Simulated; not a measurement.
All numbers below come from an electronic-structure code, DFT PBE, scalar-relativistic, plane waves, PAW. Cutoff 420 eV, Γ-centred meshes of about 0.25 Å⁻¹ or finer for metals and 0.3 Å⁻¹ for insulators (2π included), Gaussian smearing. No spin polarisation.

These are static total energies at zero pressure.

Two forms of Sb2Se5 were relaxed alike.

A.

```cif
data_structure
_symmetry_space_group_name_H-M 'R-3m:H'
_symmetry_Int_Tables_number 166
_cell_length_a 4.1894
_cell_length_b 4.1894
_cell_length_c 36.0642
_cell_angle_alpha 90.000
_cell_angle_beta 90.000
_cell_angle_gamma 120.000
_cell_volume 548.17
loop_
_atom_site_label
_atom_site_type_symbol
_atom_site_symmetry_multiplicity
_atom_site_Wyckoff_symbol
_atom_site_fract_x
_atom_site_fract_y
_atom_site_fract_z
_atom_site_occupancy
Sb1 Sb 6 c 0.33333 0.66667 0.74355 1
Se1 Se 6 c 0.33333 0.66667 0.87576 1
Se2 Se 6 c 0.66667 0.33333 0.70241 1
Se3 Se 3 b 0.66667 0.33333 0.83333 1
```

B.

```cif
data_structure
_symmetry_space_group_name_H-M 'C2/m'
_symmetry_Int_Tables_number 12
_cell_length_a 15.8361
_cell_length_b 4.1175
_cell_length_c 5.9934
_cell_angle_alpha 90.000
_cell_angle_beta 103.832
_cell_angle_gamma 90.000
_cell_volume 379.47
loop_
_atom_site_label
_atom_site_type_symbol
_atom_site_symmetry_multiplicity
_atom_site_Wyckoff_symbol
_atom_site_fract_x
_atom_site_fract_y
_atom_site_fract_z
_atom_site_occupancy
Sb1 Sb 4 i 0.13999 0.00000 0.40975 1
Se1 Se 2 a 0.00000 0.00000 0.00000 1
Se2 Se 4 i 0.05926 0.50000 0.66265 1
Se3 Se 4 i 0.28235 0.00000 0.78950 1
```

Question: Which would you expect to be lower, and how large is the difference?

Answer: B is lower, by 18 meV/atom. A has space group R-3m (No. 166), 26.1 Å³/atom and no gap on its mesh; B has space group C2/m (No. 12), 27.1 Å³/atom and no gap. B holds Se–Se pairs (shortest 2.36 Å); in A the shortest Se–Se distance is 2.86 Å, near bonding range too. In A, around Sb lie 6 Se at 2.84–2.96 Å; around Se on a site of symmetry 3m lie 3 Se at 2.86 Å and 3 Sb at 2.96 Å; Se on a second site of symmetry 3m is surrounded by 3 Sb at 2.84 Å; 1 more site not described. In B, around Sb lie 6 Se at 2.79–3.02 Å; around Se on a site of symmetry 2/m lie 2 Sb at 2.89 Å and 4 Se at 3.18 Å; Se on a site of symmetry m has 1 Se at 2.36 Å, 2 Sb at 3.02 Å and 2 Se at 3.18 Å; 1 more site not described. Both come from trial cells of a structure search, whose lowest cell (C2/m, 38.1 Å³/atom) lies 79 meV/atom below the lower of the two.

For metals, differences of a few meV/atom aren't resolved. Weakly bound directions are ill-defined at this level, which has no dispersion term (R-3m), and this can change margins and order among such cells. Spin–orbit coupling, which can matter for Sb, is left out. Cells relaxed within their symmetry can be saddle points. Some candidate types were left out of the draw beforehand, so a known form may be missing.

B's small advantage over A probably reflects how each form accommodates selenium in excess of Sb2Se3. With trivalent antimony and selenide ions, that excess has to be taken up by Se–Se bonds. B forms a true pair at 2.36 Å, but one such pair per formula unit is too few to balance the charges. The remaining electron deficiency must be spread over the weak 3.18 Å contacts and the Sb–Se framework, consistent with the absence of a gap. A has no normal Se–Se bond: its 2.86 Å contacts surround a selenium in a cation-like site and suggest delocalised, electron-rich multicentre bonding. Pairing is only one possible source of the 18 meV/atom, however, since the missing dispersion attraction would probably favour the denser A.

Neither form is the ground state, as the search found a cell 79 meV/atom below B. That cell's much larger volume suggests a more open, perhaps molecular or chain-like, arrangement. Whether any of these cells would survive against separation into Sb2Se3 and elemental selenium isn't shown.

Run times: 3 of the runs behind this (PBE cell relaxation; inputs of 7 atoms) took 5.2 to 11 min of wall time each, on one thread of Intel Xeon 6975P-C (Granite Rapids). Launch command: `dft run input.yaml --threads 1 --pin off --max-ram 2560MiB --backend cpu --events-out ev --progress --plain --runs-dir out`. The hosts were shared, so the times are rough. The program was a development build.
